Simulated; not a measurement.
## Structure relaxation of NiSe2

Level of theory: DFT PBE, scalar-relativistic, plane waves, PAW. Cutoff 420 eV, Γ-centred k mesh, Gaussian smearing, no spin polarisation in the final step.

The start puts NiSe2 on the tetragonal zirconia structure type (P4_2/nmc, No. 137), with Ni in place of Zr, Se in place of O, at a guessed volume.

```xyz
6
Lattice="4.2842 0.0000 0.0000 0.0000 4.2842 0.0000 0.0000 0.0000 6.1675" Properties=species:S:1:pos:R:3 pbc="T T T"
Ni    0.0000    0.0000    0.0000
Ni    2.1421    2.1421    3.0838
Se    0.0000    2.1421    1.2520
Se    0.0000    2.1421    4.3358
Se    2.1421    0.0000    1.8318
Se    2.1421    0.0000    4.9155
```

Cell and atoms relax at zero pressure; the relaxation can't lower the symmetry of the start.

Formation energies are uncorrected and refer to the elements' standard structures at the same level.

**Question.** Which crystal results?

**Answer.** It ends in Fm-3m (No. 225). The result has the fluorite structure. Conventional cell: a = 6.034 Å. Ni is coordinated by 8 Se at 2.61 Å; Se has 4 Ni at 2.61 Å and 6 Se at 3.02 Å.

Space group Fm-3m (No. 225). a = 6.034 Å, b = 6.034 Å, c = 6.034 Å, α = 90.00°, β = 90.00°, γ = 90.00°
| atom | site | symmetry | x | y | z |
| --- | --- | --- | --- | --- | --- |
| Ni | 4a | m-3m | 0.0000 | 0.0000 | 0.0000 |
| Se | 8c | -43m | 0.2500 | 0.2500 | 0.7500 |

**Question.** What are its volume, energy, density and gap?

**Answer.** The volume per atom is 18.31 Å³. The density is 6.55 g/cm³. The energy over the elements is 0.06 eV/atom. The gap on the 10×10×6 mesh is 0 eV (a metal).

The final run used a 10×10×6 mesh on its 6-atom cell and 0.10 eV smearing. For metals, differences of a few meV/atom aren't resolved. A structure relaxed within its symmetry needn't be a true minimum. The steps took about 7 core-minutes in all.